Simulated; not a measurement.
The calculation used an electronic-structure code, DFT PBE, scalar-relativistic, plane waves, PAW, and for the lanthanide a 4f-in-core norm-conserving potential. All cells share a 690 eV cutoff and Γ-centred k meshes spaced at most about 0.3 Å⁻¹ (about 0.25 or finer for metals, 2π included). No spin polarisation.

Each guess is relaxed in cell and atoms at zero pressure, on a coarse mesh first where it starts far from rest and then on a converged one. The steps can't lower the symmetry of the start, but it can rise. Energies are static (0 K, no zero-point motion).

Two unrelaxed guesses for Tm3F:

Guess 1.

```
CELL_PARAMETERS angstrom
4.31723 0.00000 0.00000
0.00000 4.31723 0.00000
0.00000 0.00000 4.31723
ATOMIC_POSITIONS crystal
Tm 0.00000 0.50000 0.50000
Tm 0.50000 0.00000 0.50000
Tm 0.50000 0.50000 0.00000
F 0.00000 0.00000 0.00000
```

Guess 2.

```
CELL_PARAMETERS angstrom
0.00000 3.48852 3.48852
3.48852 0.00000 3.48852
3.48852 3.48852 0.00000
ATOMIC_POSITIONS crystal
Tm 0.25000 0.25000 0.25000
Tm 0.75000 0.75000 0.75000
Tm 0.00000 0.00000 0.00000
F 0.50000 0.50000 0.50000
```

Question: Where do they end, and which end is lower?

Answer: Guess 1 ends lower, by 90 meV/atom. Guess 1: Pm-3m at 20.1 Å³/atom → Pm-3m at 26.0 Å³/atom; Guess 2: Fm-3m at 21.2 Å³/atom → Fm-3m (BiF3 (D0_3) type) at 26.4 Å³/atom. Counting Tm atoms around F (those within 1.25 times the shortest such distance or 1.15 times the sum of covalent radii; a plus sign parts nearer from farther groups; the shortest distance is added where it is long for a bond), the end of guess 1 has F 12 from 3.3 Å and the end of guess 2 has F 8+6 from 3.2 Å. End of guess 1. Conventional cell: a = 4.703 Å. Around Tm lie 4 F at 3.33 Å and 8 Tm at 3.33 Å; around F lie 12 Tm at 3.33 Å. End of guess 2. Conventional cell: a = 7.499 Å. Tm on a site of symmetry -43m has 4 F at 3.25 Å, 4 Tm at 3.25 Å and 6 Tm at 3.75 Å; Tm on a site of symmetry m-3m has 8 Tm at 3.25 Å and 6 F at 3.75 Å; F has 8 Tm at 3.25 Å and 6 Tm at 3.75 Å.

Ends held by symmetry can be saddle points. Neither end is the lowest form computed: that has space group Amm2 (No. 38) and lies 0.97 eV/atom below the better end. Some candidate types were left out of the draw beforehand, so a known form may be missing.

The lanthanide is trivalent by construction, without f bands, f moments or other valences.
